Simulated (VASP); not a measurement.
**TaAs: molecular dynamics**

Aim: follow TaAs in time and read averages from the run. The start is a computed cell from the Materials Project.

Program: VASP 6.6.1. Level of theory: PBE; plane waves and PAW (Ta, As). Results are calculated unless marked as measured.

**1. The starting structure**

It takes space group I4_1md (No. 109, tetragonal). Conventional cell: a = 3.444 Å, b = 3.444 Å, c = 11.736 Å, α = 90.00°, β = 90.00°, γ = 90.00°. Nearest to Ta lie 6 As at 2.61 to 2.62 Å. Nearest to As lie 6 Ta at 2.61 to 2.62 Å. Farther neighbours are not listed.

As a file:

```
Ta As
1.0
    -1.72181    1.72181    5.86794
     1.72181   -1.72181    5.86794
     1.72181    1.72181   -5.86794
Ta As
2 2
Direct
  0.49997 0.49997 0.00000
  0.24997 0.74997 0.50000
  0.08263 0.08263 0.00000
  0.83263 0.33263 0.50000
```

**2. Relax the host**

First cell and atoms are relaxed at a raised cutoff, so that later runs start from this functional's own cell.

INCAR reads:

```
SYSTEM = TaAs
PREC = Accurate
ENCUT = 350
EDIFF = 1E-06
NELM = 120
ISMEAR = 0
SIGMA = 0.1
LREAL = .FALSE.
ALGO = Normal
GGA = PE
NBANDS = 16
LASPH = .TRUE.
LORBIT = 11
LWAVE = .FALSE.
LCHARG = .FALSE.
KPAR = 4
IBRION = 2
NSW = 40
ISIF = 3
EDIFFG = -0.02
POTIM = 0.4
```

POSCAR reads:

```
TaAs
1.0
   -1.7218133622      1.7218133622      5.8679415361
    1.7218133622     -1.7218133622      5.8679415361
    1.7218133622      1.7218133622     -5.8679415361
Ta As
2 2
Direct
    0.4999673000      0.4999673000      0.0000000000
    0.2499673000      0.7499673000      0.5000000000
    0.0826321200      0.0826321200      0.0000000000
    0.8326321200      0.3326321200      0.5000000000
```

KPOINTS reads:

```
Automatic mesh
0
Gamma
8 8 8
0 0 0
```

PAW data sets: Ta and As (PBE family, release 64).

The run is started by

```
mpirun -np 4 vasp_std
```

The program printed:

```text
[banner, memory and clock lines left out]
running    4 mpi-ranks, on    1 nodes
 distrk:  each k-point on    1 cores,    4 groups
 distr:  one band on    1 cores,    1 groups

 POSCAR found type information on POSCAR TaAs
 POSCAR found :  2 types and       4 ions
 LDA part: xc-table for (Slater+PW92), standard interpolation
 POSCAR, INCAR and KPOINTS ok, starting setup
 FFT: planning ... GRIDC
 FFT: planning ... GRID_SOFT
 FFT: planning ... GRID
 WAVECAR not read
 entering main loop
       N       E                     dE             d eps       ncg     rms          rms(c)
DAV:   1     0.337316136667E+02    0.33732E+02   -0.66665E+03  1888   0.774E+02
DAV:   2    -0.344766759918E+02   -0.68208E+02   -0.66402E+02  2576   0.144E+02
DAV:   3    -0.370216804064E+02   -0.25450E+01   -0.25311E+01  2712   0.296E+01
DAV:   4    -0.370443088880E+02   -0.22628E-01   -0.22620E-01  2328   0.293E+00
DAV:   5    -0.370446999546E+02   -0.39107E-03   -0.39102E-03  2712   0.335E-01    0.217E+01
DAV:   6    -0.353868629444E+02    0.16578E+01   -0.45856E+00  2520   0.932E+00    0.947E+00
DAV:   7    -0.352140843630E+02    0.17278E+00   -0.56023E-01  3088   0.390E+00    0.229E+00
DAV:   8    -0.351861964394E+02    0.27888E-01   -0.52656E-02  2352   0.101E+00    0.242E-01
DAV:   9    -0.351858350856E+02    0.36135E-03   -0.29584E-03  2688   0.326E-01    0.132E-01
DAV:  10    -0.351858064826E+02    0.28603E-04   -0.17483E-04  2496   0.820E-02    0.178E-02
DAV:  11    -0.351858080709E+02   -0.15883E-05   -0.22488E-05  2736   0.218E-02    0.749E-03
DAV:  12    -0.351858058574E+02    0.22135E-05   -0.20030E-06  1896   0.857E-03    0.741E-04
DAV:  13    -0.351858055391E+02    0.31824E-06   -0.14221E-07  1504   0.242E-03
   1 F= -.35185806E+02 E0= -.35183350E+02  d E =-.351858E+02
 curvature:   0.00 expect dE= 0.000E+00 dE for cont linesearch  0.000E+00
 trial: gam= 0.00000 g(F)=  0.129E-03 g(S)=  0.171E-01 ort = 0.000E+00 (trialstep = 0.100E+01)
 search vector abs. value=  0.173E-01
 bond charge predicted
       N       E                     dE             d eps       ncg     rms          rms(c)
DAV:   1    -0.351929924870E+02   -0.71866E-02   -0.39933E-01  1928   0.398E+00    0.115E+00
DAV:   2    -0.351859868691E+02    0.70056E-02   -0.10799E-02  2752   0.554E-01    0.634E-01
DAV:   3    -0.351830253563E+02    0.29615E-02   -0.66328E-03  2152   0.390E-01    0.844E-02
DAV:   4    -0.351830047152E+02    0.20641E-04   -0.14612E-04  2768   0.669E-02    0.597E-02
DAV:   5    -0.351829920113E+02    0.12704E-04   -0.27308E-05  2792   0.278E-02    0.122E-02
DAV:   6    -0.351829923375E+02   -0.32619E-06   -0.20763E-06  1976   0.779E-03
   2 F= -.35182992E+02 E0= -.35180511E+02  d E =0.281320E-02
 trial-energy change:    0.002813  1 .order    0.002524   -0.017274    0.022321
 step:   0.4255(harm=  0.4363)  dis= 0.00047  next Energy=   -35.189459 (dE=-0.365E-02)
 bond charge predicted
       N       E                     dE             d eps       ncg     rms          rms(c)
DAV:   1    -0.351926386422E+02   -0.96466E-02   -0.13338E-01  1928   0.232E+00    0.658E-01
DAV:   2    -0.351903654190E+02    0.22732E-02   -0.35355E-03  2744   0.319E-01    0.362E-01
DAV:   3    -0.351894429255E+02    0.92249E-03   -0.21964E-03  2128   0.225E-01    0.518E-02
DAV:   4    -0.351894380125E+02    0.49130E-05   -0.48332E-05  2744   0.387E-02    0.364E-02
DAV:   5    -0.351894374778E+02    0.53470E-06   -0.98136E-06  2712   0.166E-02
   3 F= -.35189437E+02 E0= -.35186972E+02  d E =-.363194E-02
 curvature:  -0.22 expect dE=-0.393E-04 dE for cont linesearch -0.294E-06
 ZBRENT: interpolating
 opt :   0.4340  next Energy=   -35.189438 (dE=-0.363E-02)
 bond charge predicted
       N       E                     dE             d eps       ncg     rms          rms(c)
DAV:   1    -0.351894372484E+02    0.76404E-06   -0.26175E-05  1968   0.327E-02    0.112E-02
DAV:   2    -0.351894364392E+02    0.80919E-06   -0.64982E-07  1304   0.472E-03
   4 F= -.35189436E+02 E0= -.35186970E+02  d E =-.363090E-02
 curvature:  -0.22 expect dE=-0.403E-04 dE for cont linesearch -0.150E-06
 ZBRENT: accuracy reached
 trial: gam= 0.01686 g(F)=  0.731E-04 g(S)=  0.110E-03 ort =-0.108E-03 (trialstep = 0.887E+00)
 search vector abs. value=  0.184E-03
 bond charge predicted
       N       E                     dE             d eps       ncg     rms          rms(c)
DAV:   1    -0.351895913966E+02   -0.15415E-03   -0.46727E-03  1888   0.398E-01    0.235E-02
DAV:   2    -0.351895722581E+02    0.19139E-04   -0.86518E-05  2792   0.521E-02    0.124E-02
DAV:   3    -0.351895638654E+02    0.83927E-05   -0.22794E-05  2352   0.254E-02    0.268E-03
DAV:   4    -0.351895640158E+02   -0.15045E-06   -0.17962E-06  1944   0.757E-03
   5 F= -.35189564E+02 E0= -.35187106E+02  d E =-.127577E-03
 trial-energy change:   -0.000128  1 .order   -0.000127   -0.000160   -0.000094
 step:   2.1514(harm=  2.1514)  dis= 0.00185  next Energy=   -35.189631 (dE=-0.195E-03)
 reached required accuracy - stopping structural energy minimisation
```

Wall time 27 s (4 MPI ranks of Intel Xeon 6975P-C (Granite Rapids), shared host); peak memory 1.1 GiB; 1.7 min of CPU time.

The logs omit lines about the potential files and the build; timing stands in the text.

From OUTCAR (step 2):

```text
ion  position               nearest neighbor table
   1  0.500  0.500  0.000-   4 2.61   4 2.61   3 2.62   3 2.62   3 2.62   3 2.62   2 3.40   2 3.40
                             2 3.40   2 3.40
   2  0.250  0.750  0.500-   3 2.61   3 2.61   4 2.62   4 2.62   4 2.62   4 2.62   1 3.40   1 3.40
                             1 3.40   1 3.40
   3  0.083  0.083  0.000-   2 2.61   2 2.61   1 2.62   1 2.62   1 2.62   1 2.62
   4  0.833  0.333  0.500-   1 2.61   1 2.61   2 2.62   2 2.62   2 2.62   2 2.62

  LATTYP: Found a body centered tetragonal cell.
 ALAT       =     3.4436267244
 C/A-ratio  =     3.4080009279

 Subroutine GETGRP returns: Found  8 space group operations
 (whereof  4 operations were pure point group operations)

The static configuration has the point symmetry C_2v.
 The point group associated with its full space group is C_4v.

 Found     59 irreducible k-points:

   k-points           NKPTS =     59   k-points in BZ     NKDIM =     59   number of bands    NBANDS=     16

   dimension x,y,z NGX =    40 NGY =   40 NGZ =   40
   dimension x,y,z NGXF=    80 NGYF=   80 NGZF=   80

   ENCUT  =  350.0 eV  25.72 Ry    5.07 a.u.   9.69  9.69  9.69*2*pi/ulx,y,z

   NELECT =      20.0000    total number of electrons

 k-points in reciprocal lattice and weights: Automatic mesh
   0.00000000  0.00000000  0.00000000       0.002
   0.12500000  0.00000000 -0.00000000       0.016
   0.25000000  0.00000000 -0.00000000       0.016
   0.37500000  0.00000000  0.00000000       0.016
   0.50000000  0.00000000 -0.00000000       0.008
   0.12500000  0.12500000 -0.00000000       0.016
   0.25000000  0.12500000 -0.00000000       0.031
   0.37500000  0.12500000 -0.00000000       0.031
   0.50000000  0.12500000 -0.00000000       0.031
[...]
-0.37500000 -0.37500000  0.37500000       0.004
   0.50000000  0.50000000  0.50000000       0.002

 average (electrostatic) potential at core
       1 -35.1464       2 -35.1464       3 -47.7656       4 -47.7656

 E-fermi :   7.0225

 k-point     1 :       0.0000    0.0000    0.0000
  band No.  band energies     occupation
    ...
      6       4.5571      2.00000
      7       4.6953      2.00000
      8       5.0969      2.00000
      9       5.3902      2.00000
     10       5.3902      2.00000
     11       7.8916      0.00000
     12       8.5442      0.00000
     13       9.3175      0.00000
     14      10.0546      0.00000
     15      10.0546      0.00000
    ...

 k-point     2 :       0.1250    0.0000   -0.0000
  band No.  band energies     occupation
    ...
      6       4.4095      2.00000
      7       4.8076      2.00000
      8       5.0434      2.00000
      9       5.3117      2.00000
     10       5.7263      2.00000
     11       7.6482      0.00000
     12       8.2534      0.00000
     13       9.1220      0.00000
     14       9.6171      0.00000
     15      10.1026      0.00000
    ...

 k-point     3 :       0.2500    0.0000   -0.0000
  band No.  band energies     occupation
    ...
      6       4.0847      2.00000
      7       5.0042      2.00000
      8       5.0679      2.00000
      9       5.2092      2.00000
     10       6.3213      2.00000
     11       7.3402      0.00001
     12       8.1494      0.00000
     13       8.4549      0.00000
     14       9.1674      0.00000
     15       9.8978      0.00000
    ...

  Total        0.0053070      0.0053070     -0.0686287      0.0000000      0.0000000      0.0000000
  in kB        0.1210629      0.1210629     -1.5655470      0.0000000      0.0000000      0.0000000
  external PRESSURE =      -0.4411404 kB  Pullay stress =       0.0000000 kB

  energy-cutoff  :      350.00
  volume of cell :       70.23
      direct lattice vectors                 reciprocal lattice vectors
    -1.728517725  1.728517725  5.876819688     0.000000000  0.289265185  0.085080031
     1.728517725 -1.728517725  5.876819688     0.289265185  0.000000000  0.085080031
     1.728517725  1.728517725 -5.876819688     0.289265185  0.289265185  0.000000000

 POSITION                                       TOTAL-FORCE (eV/Angst)
 -----------------------------------------------------------------------------------
      0.00000      0.00000      5.87768        -0.000000     -0.000000      0.011938
      1.72852     -0.00000      2.93927        -0.000000     -0.000000      0.011938
      0.00000      0.00000      0.96998         0.000000      0.000000     -0.011938
      0.00000      1.72852      3.90839        -0.000000     -0.000000     -0.011938
 -----------------------------------------------------------------------------------
    total drift:                                0.000000      0.000000     -0.000291

  FREE ENERGIE OF THE ION-ELECTRON SYSTEM (eV)
  ---------------------------------------------------
  free  energy   TOTEN  =       -35.1895640158 eV

  energy  without entropy=      -35.1846487724  energy(sigma->0) =      -35.18710639

 reached required accuracy - stopping structural energy minimisation

 total charge
# of ion       s       p       d       tot
------------------------------------------
    1        0.534   0.680   3.351   4.565
    2        0.534   0.680   3.351   4.565
    3        1.189   1.665   0.080   2.934
    4        1.189   1.665   0.080   2.934
--------------------------------------------------
tot          3.446   4.690   6.861  14.997

[... 3 further parts left out ...]
```

The data set Ta keeps the semicore shell frozen, which is cheaper and a little less accurate. The run keeps the 8 symmetry operations of its start, so it cannot find a distortion of lower symmetry.

The steps of the relaxation:

```csv
step,energy less that of the first step (eV),largest force (eV/Å),pressure (GPa),volume (Å³)
1,0.0000,0.0289,1.74,69.59
2,0.0028,0.0124,-2.28,71.12
3,-0.0036,0.0219,-0.02,70.24
4,-0.0036,0.0218,-0.05,70.25
5,-0.0038,0.0119,-0.04,70.23
```

```
conventional cell, symmetrised  before   after  change
                         a (Å)   3.444   3.457  +0.4 %
                         b (Å)   3.444   3.457  +0.4 %
                         c (Å)  11.736  11.754  +0.2 %
              volume (Å³/atom)   17.40   17.56  +0.9 %
```

The relaxed structure:

```
Ta As
1.0
    -1.72852    1.72852    5.87682
     1.72852   -1.72852    5.87682
     1.72852    1.72852   -5.87682
Ta As
2 2
Direct
  0.50007 0.50007 0.00000
  0.25007 0.75007 0.50000
  0.08253 0.08253 0.00000
  0.83253 0.33253 0.50000
```

Numbers from this step:

| Quantity | Value |
| --- | --- |
| electronic cycles | 30 |
| electrons | 20 |
| free energy (TOTEN) | -35.19 eV |
| energy at zero smearing | -35.19 eV |
| Fermi energy | 7.022 eV |
| labelled metallic, from the levels on this mesh | yes |

The run ended after 5 ionic steps, 0.004 eV below its first step, once forces and stress met EDIFFG = -0.02.

(Part 1 of 3 ends here.)

[Lines on the potential files, build, host, timing and source positions are cut from VASP's logs without a mark.]

[Logs are printed without paths, hosts, clocks, repeated set-up lines and the standing remarks that a program may print on its own settings, such as how far it seeks lower states.]

[Hosts, paths, dates, database ids (printed as entryN), source tags and the programs' standing remarks are cut or masked in the printed files.]

[Runs that stopped without an error message from VASP are left out.]
